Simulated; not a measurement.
Method: DFT PBE, scalar-relativistic, plane waves, PAW. Settings: cutoff 420 eV, Γ-centred meshes spaced at most about 0.3 Å⁻¹, and about 0.25 Å⁻¹ or finer for metals (2π included), Gaussian smearing. No spin polarisation.

Each guess is relaxed in cell and atoms at zero pressure, on a coarse mesh first where it starts far from rest and then on a converged one. The steps can't lower the symmetry of the start, but it can rise. Energies are static (0 K, no zero-point motion).

Two unrelaxed guesses for InGa3As2:

A.

```cif
data_structure
_symmetry_space_group_name_H-M 'R-3m:H'
_symmetry_Int_Tables_number 166
_cell_length_a 5.7049
_cell_length_b 5.7049
_cell_length_c 14.1853
_cell_angle_alpha 90.000
_cell_angle_beta 90.000
_cell_angle_gamma 120.000
_cell_volume 399.83
loop_
_atom_site_label
_atom_site_type_symbol
_atom_site_symmetry_multiplicity
_atom_site_Wyckoff_symbol
_atom_site_fract_x
_atom_site_fract_y
_atom_site_fract_z
_atom_site_occupancy
In1 In 3 b 0.33333 0.66667 0.16667 1
Ga1 Ga 9 e 0.00000 0.50000 0.00000 1
As1 As 6 c 0.66667 0.33333 0.20820 1
```

B.

```cif
data_structure
_symmetry_space_group_name_H-M 'P6/mmm'
_symmetry_Int_Tables_number 191
_cell_length_a 6.4056
_cell_length_b 6.4056
_cell_length_c 3.5424
_cell_angle_alpha 90.000
_cell_angle_beta 90.000
_cell_angle_gamma 120.000
_cell_volume 125.88
loop_
_atom_site_label
_atom_site_type_symbol
_atom_site_symmetry_multiplicity
_atom_site_Wyckoff_symbol
_atom_site_fract_x
_atom_site_fract_y
_atom_site_fract_z
_atom_site_occupancy
In1 In 1 a 0.00000 0.00000 0.00000 1
Ga1 Ga 3 g 0.50000 0.00000 0.50000 1
As1 As 2 c 0.33333 0.66667 0.00000 1
```

Problem. Do they relax into the same structure? If not, which is lower?

Solution. No. B ends lower, by 140 meV/atom. A: R-3m at 22.2 Å³/atom → R-3m at 23.0 Å³/atom; B: P6/mmm at 21.0 Å³/atom → P6/mmm at 23.6 Å³/atom. Counting As atoms around Ga and In (those within 1.25 times the shortest such distance or 1.15 times the sum of covalent radii, 1.27 where that leaves under three; the shortest distance is added where it exceeds 1.18 times the sum of covalent radii), the end of A has In 6, Ga 2 from 3.0 Å and the end of B has In 6 from 3.7 Å, Ga 4. End of A. Conventional cell: a = 5.233 Å, c = 17.467 Å. In is surrounded by 6 As at 3.04 Å and 6 Ga at 3.28 Å; Ga is surrounded by 4 Ga at 2.62 Å, 2 As at 2.99 Å and 2 In at 3.28 Å; As has 3 Ga at 2.99 Å, 3 In at 3.04 Å and 3 As at 3.09 Å. End of B. Conventional cell: a = 6.491 Å, c = 3.874 Å. Around In lie 6 As at 3.75 Å, 12 Ga at 3.78 Å and 2 In at 3.87 Å; Ga has 4 As at 2.69 Å, 4 Ga at 3.25 Å and 4 In at 3.78 Å; around As lie 6 Ga at 2.69 Å, 5 As at 3.75–3.87 Å and 3 In at 3.75 Å.

Ends held by symmetry can be saddle points. Neither end is the lowest form computed: that has space group P4/mmm (No. 123) and lies 2 meV/atom below the better end. Even the lowest of the cells shown lies +0.11 eV/atom against the elements. Some structure types and database cells were kept out of the candidates from the start, so a known form may be missing.
